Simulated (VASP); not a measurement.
RuSe2:

```
Ru Se
1.0
     1.91005    1.10277    5.77481
    -1.91005    1.10277    5.77481
     0.00000   -2.20554    5.77481
Ru Se
1 2
Cartesian
  0.0000 0.0000 0.0000
  0.0000 0.0000 4.3658
  0.0000 0.0000 12.9587
```

The cell was built by a generator and needn't be a form met in nature.

Program: VASP 6.6.1. Alike in all runs: task single point; cell as given; k mesh 6 × 6 × 6; cutoff (eV) 520; smearing gaussian 0.05 eV.

Q: Order these runs on this cell by their pressure, lowest first.
A. level PBEsol+U; potentials or basis VASP PAW PBE potentials, release 64 (Ru_pv, Se); spin collinear, random start; U Ru d U = 5 eV
B. level LDA+U; potentials or basis VASP PAW LDA potentials, release 64 (Ru_pv, Se); spin collinear, random start; U Ru d U = 4 eV
C. level LDA+U; potentials or basis VASP PAW LDA potentials, release 64 (Ru_pv, Se); spin collinear, zero start; U Ru d U = 3 eV
D. level PBEsol+U; potentials or basis VASP PAW PBE potentials, release 64 (Ru_pv, Se); spin collinear, ferromagnetic start; U Ru d U = 8 eV

A: C (-16.1 GPa), B (-11.2 GPa), A (-6.8 GPa), D (-2.9 GPa).

Caveats: the PAW data sets were made with another functional, which shifts forces and pressure a little (some runs).

Not every run made on this cell is shown here.

Wall time of the runs with 3 atoms in the input: PBEsol+U single point (2 runs), 4.6 to 5.2 min each on one MPI rank of Intel Xeon Platinum 8375C (Ice Lake); LDA+U single point (2 runs), 4.3 to 6.4 min each on one MPI rank of Intel Xeon Platinum 8259CL (Skylake/Cascade Lake). The times give a sense of scale, and aren't a controlled comparison. The hosts were shared with other jobs.
